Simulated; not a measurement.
The base level is DFT PBE, scalar-relativistic, plane waves, PAW. All cells share a 420 eV cutoff and Γ-centred k meshes spaced about 0.3 Å⁻¹ or finer (0.25 for metals, 2π included). Collinear spin where magnetic atoms keep a moment.

Structures of CuGe3Sb2I, relaxed with PBE:

A. (no moments) Space group Pmm2 (No. 25), orthorhombic, a = 4.100 Å, b = 10.014 Å, c = 4.415 Å. Cu is surrounded by 4 Ge at 2.52–2.66 Å and 4 Sb at 2.94 Å; Ge on a site of symmetry m has 2 Cu at 2.52–2.66 Å, 1 Ge at 2.71 Å and 2 Sb at 2.73 Å; Sb has 2 Ge at 2.73 Å, 2 Cu at 2.94 Å and 1 Ge at 3.01 Å; I is surrounded by 4 Ge at 3.00–3.03 Å; 1 more site not described.

B. (no moments) Space group P4/mmm (No. 123), tetragonal, a = 3.838 Å, c = 12.478 Å. Around Cu lie 2 Ge at 2.37 Å and 4 Ge at 2.71 Å; Ge on a site of symmetry 4mm has 1 Cu at 2.37 Å and 4 Sb at 2.85 Å; around Sb lie 4 Ge at 2.85 Å, 1 I at 3.00 Å and 1 Ge at 3.24 Å; I is surrounded by 2 Sb at 3.00 Å; 1 more site not described.

With PBE the energies per atom relative to A are: B +35 meV.

Task: What do the differences become with r2SCAN (500 eV) at these PBE geometries?

Result: The order stays A < B.

```json
{"cell": "A", "group": "Pmm2", "coarse PBE screen (meV/atom, to 10)": "0", "PBE, fine mesh (meV/atom)": "0", "r2SCAN at the PBE cell (meV/atom)": "0", "r2SCAN pressure (GPa)": "-1.5", "gap PBE (eV)": "0.00", "gap r2SCAN (eV)": "0.00"}
{"cell": "B", "group": "P4/mmm", "coarse PBE screen (meV/atom, to 10)": "110", "PBE, fine mesh (meV/atom)": "35", "r2SCAN at the PBE cell (meV/atom)": "50", "r2SCAN pressure (GPa)": "-1.5", "gap PBE (eV)": "0.00", "gap r2SCAN (eV)": "0.00"}
```

Energies count from A, gaps are read on the mesh, and pressure is positive in compression.

Even the lowest cell shown lies +0.16 eV/atom against the elements' standard structures at this level. Spin–orbit coupling, which can matter for I and Sb, is left out. No Hubbard U is applied to the 3d shell of Cu. Trial moments fell under 0.15 μB along the way in Pmm2 and P4/mmm; another start might hold them. Cells relaxed within their symmetry can be saddle points.

Wall times with 7 atoms in the input, where recorded: r2SCAN single point (2 runs), 63 s to 2.5 min each on one thread; PBE cell relaxation (4 runs), 2.5 to 7.6 min each on 1 to 4 threads. They ran on Intel Xeon Platinum 8259CL (Skylake/Cascade Lake). Launch command of the longest: `dft run input.yaml --threads 1 --pin off --max-ram 2560MiB --backend cpu --events-out ev --progress --plain --runs-dir out`. This isn't a like-for-like benchmark. The hosts were shared with other jobs. The program was a development build.
